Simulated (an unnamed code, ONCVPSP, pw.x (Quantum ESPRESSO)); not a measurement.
pw.x on fcc Cu: one setting changed

Potential: optimised norm-conserving Vanderbilt (ONCV), ONCVPSP 4.0.1.1 (patched build), PBE; core [Ar], reference 3d10 4s0.5; waves: 4s: rc 2.05 bohr, ncon 3, nbas 7, qcut 3.5 1/bohr, 2 projectors, debl 3.5 Ha; p scattering state at 0.3 Ha: rc 2.10 bohr, ncon 3, nbas 8, qcut 3.9 1/bohr, 2 projectors, debl 3.8 Ha; 3d: rc 1.30 bohr, ncon 4, nbas 8, qcut 10.9 1/bohr, 2 projectors, debl 2.2 Ha; f scattering state at 0.26 Ha: rc 1.75 bohr, ncon 5, nbas 8, qcut 6.8 1/bohr, 2 projectors, debl 0.7 Ha; local part: polynomial inside 1.05 bohr (lpopt 5, dvloc0 -1 Ha); core correction: Teter function, fcfact 3, rcfact 1.25. In the p channel the program set the typed energies aside and used 0.050, 3.850 Ha.

The reference run (k-mesh 15³, cutoffs 140/560 Ry, Fermi–Dirac 0.01 Ry, mixing_beta 0.4, conv_thr 1e-9, no spin) gives -2.52 GPa at 12.003 Å³/atom, where all-electron LAPW gives -0.58 GPa. This run, with its own iteration cap, changes tot_charge to 3, a wrong or extreme entry chosen on purpose.

```
&control
  calculation='scf', prefix='x', pseudo_dir='./', outdir='./tmp', tstress=.true., disk_io='none'
/
&system
  ibrav=0, nat=1, ntyp=1, ecutwfc=140, ecutrho=560, nbnd=13,
  occupations='smearing', smearing='fd', degauss=0.01, tot_charge=3
/
&electrons
  conv_thr=1e-09, mixing_beta=0.4, electron_maxstep=70
/
ATOMIC_SPECIES
Cu 1.0 Cu.UPF
CELL_PARAMETERS angstrom
  0.00000000 1.81727201 1.81727201
  1.81727201 0.00000000 1.81727201
  1.81727201 1.81727201 0.00000000
ATOMIC_POSITIONS crystal
Cu 0.0000 0.0000 0.0000
K_POINTS automatic
15 15 15 0 0 0
```

```bash
pw.x < Cu.scf.in > Cu.scf.out
```

Task: How does the run end?

Result: It converges in 27 iterations; the free energy moves by -28.17 eV/atom and the pressure by -636.03 GPa. The cell is charged against a uniform background, so energy and pressure depend on the zero of the potential and are not those of the crystal.

```
Message from routine setup:
     using ibrav=0 with symmetry is DISCOURAGED, use correct ibrav instead
     lattice parameter (alat)  =       4.8566  a.u.
     unit-cell volume          =      81.0003 (a.u.)^3
     number of electrons       =         8.00
     number of Kohn-Sham states=           13
     kinetic-energy cutoff     =     140.0000  Ry
     charge density cutoff     =     560.0000  Ry
     scf convergence threshold =      1.0E-09
     Exchange-correlation= PBE
     number of k points=   120  Fermi-Dirac smearing, width (Ry)=  0.0100
     iteration #  1     ecut=   140.00 Ry     beta= 0.40
     total energy              =    -103.14691947 Ry
     estimated scf accuracy    <       7.14635850 Ry
     iteration #  2     ecut=   140.00 Ry     beta= 0.40
     total energy              =    -106.04415627 Ry
     estimated scf accuracy    <       0.55667714 Ry
     iteration #  3     ecut=   140.00 Ry     beta= 0.40
     negative rho (up, down):  6.743E-01 0.000E+00
     total energy              =    -106.66358300 Ry
     estimated scf accuracy    <       0.22573385 Ry
     [... 21 iterations left out ...]
     iteration # 25     ecut=   140.00 Ry     beta= 0.40
     total energy              =    -105.91745849 Ry
     estimated scf accuracy    <       0.00000006 Ry
     iteration # 26     ecut=   140.00 Ry     beta= 0.40
     total energy              =    -105.91745851 Ry
     estimated scf accuracy    <          2.7E-09 Ry
     iteration # 27     ecut=   140.00 Ry     beta= 0.40
     the Fermi energy is     6.0153 ev
!    total energy              =    -105.91745851 Ry
     estimated scf accuracy    <          2.0E-10 Ry
     smearing contrib. (-TS)   =      -0.02984410 Ry
     The total energy is F=E-TS. E is the sum of the following terms:
     one-electron contribution =     -26.45438793 Ry
     hartree contribution      =      23.84090398 Ry
     xc contribution           =     -22.50175685 Ry
     ewald contribution        =     -80.77237361 Ry
     convergence has been achieved in  27 iterations
          total   stress  (Ry/bohr**3)                   (kbar)     P=    -6385.49
     Message from routine punch:
     Nothing written, as per user request (disk_io='none')
```

The run took about 63 s on one core of a shared host (AMD EPYC 9R45 96-Core Processor, 96 threads, 376 GiB, load 51).

Quantum ESPRESSO was version 7.5.
